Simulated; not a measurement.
# Two states of Ni3Pb2S2

```yaml
crystal:
  lattice:
    - [2.81589, -1.63951, -4.59045]
    - [-0.00985, 3.25643, -4.58850]
    - [2.84206, 1.64324, 4.60516]
  atoms:
    - { symbol: Pb, position: [0.01619, 0.01960, 0.02078] }
    - { symbol: Pb, position: [0.49135, 0.48087, 0.43330] }
    - { symbol: Ni, position: [0.53738, 0.97723, 0.52480] }
    - { symbol: Ni, position: [0.00899, 0.51756, 0.55347] }
    - { symbol: Ni, position: [0.95330, 0.08565, 0.53318] }
    - { symbol: S, position: [0.30813, 0.21879, 0.83551] }
    - { symbol: S, position: [0.66036, 0.73445, 0.13288] }
```

The numbers come from plane-wave PAW DFT: PBE, with U_eff = 5.59 eV on Ni d (all-electron-ortho-atomic projectors), 420 eV, 4×4×4 (shifted by 0.5, 0.5, 0 steps) k points, fermi-dirac occupations (width 0.1 eV). Nothing was relaxed. The cell carries a charge of -1 e on a uniform background.

State A: Ni4 down (collinear spin). State B: no moments (no spin polarisation).

Task: Which state is lower, and how do they differ?

Result: State A is lower by 15.2 meV an atom at zero smearing; in free energy at this smearing B lies +16.4 meV an atom from A.

```csv
state,free energy (meV/atom),largest moment in a small sphere (μB),net moment (μB/cell),gap on mesh (eV),pressure (GPa),largest force (eV/Å)
A,0.0,0.75,0.23,metal,n/a,2.30
B,16.4,0.00,0.00,metal,n/a,2.22
```

Origin: a strained cell with displaced atoms, so it need not be a known compound. Caveats: another magnetic order, which this cell may not hold, can open a gap; the k mesh is coarse if the cell is a metal; atoms or cell far from equilibrium; charged cell with a uniform background; odd electron count without spin polarisation, so a magnetic state may lie lower.

Of two timed runs behind this (inputs of 7 atoms), the shorter took 98 s of wall time and the longer 2.8 min, on one thread (processor not recorded). The program was a development build.
